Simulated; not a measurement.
# Two states of Gd$_{3}$PbN

```xyz
5
Lattice="5.1896 -0.0623 0.0299 -0.0623 5.0215 -0.0920 0.0299 -0.0920 4.9221" Properties=species:S:1:pos:R:3 pbc="T T T"
Gd    2.6085    2.4401    0.1669
Gd    5.0791    2.3701    2.4203
Gd    2.5736   -0.0426    2.4019
N     2.5732    2.5509    2.2757
Pb    5.1025    4.8428    4.8050
```

Method: PBE; PAW, plane waves to 420 eV, 4×4×4 Γ-centred mesh, fermi-dirac occupations (width 0.1 eV), atoms fixed.

State A: Gd1 up, Gd2 up, Gd3 up (collinear spin). State B: Gd1 up, Gd2 up, Gd3 down (collinear spin).

**Question.** Which state is lower, and how do they differ?

**Answer.** State A is lower by 2.7 meV an atom at zero smearing; in free energy at this smearing B lies +4.1 meV an atom from A. So small a gap isn't resolved on this mesh where a state is a metal.

```csv
state,free energy (meV/atom),largest moment in a small sphere (μB),net moment (μB/cell),gap on mesh (eV),pressure (GPa),largest force (eV/Å)
A,0.0,6.84,21.46,metal,-2.2,2.69
B,4.1,6.81,7.10,metal,-2.3,2.69
```

Origin: a cell with some sites substituted, so it need not be a known compound. Caveats: semilocal functionals often miss the gap of such magnets; the k mesh is coarse if the cell is a metal; atoms or cell far from equilibrium; f shells without a U or exact exchange are poorly placed.

Of two timed runs behind this (inputs of 5 atoms), the shorter took 2.1 min of wall time and the longer 3 min, on one thread (processor not recorded). The program was a development build.
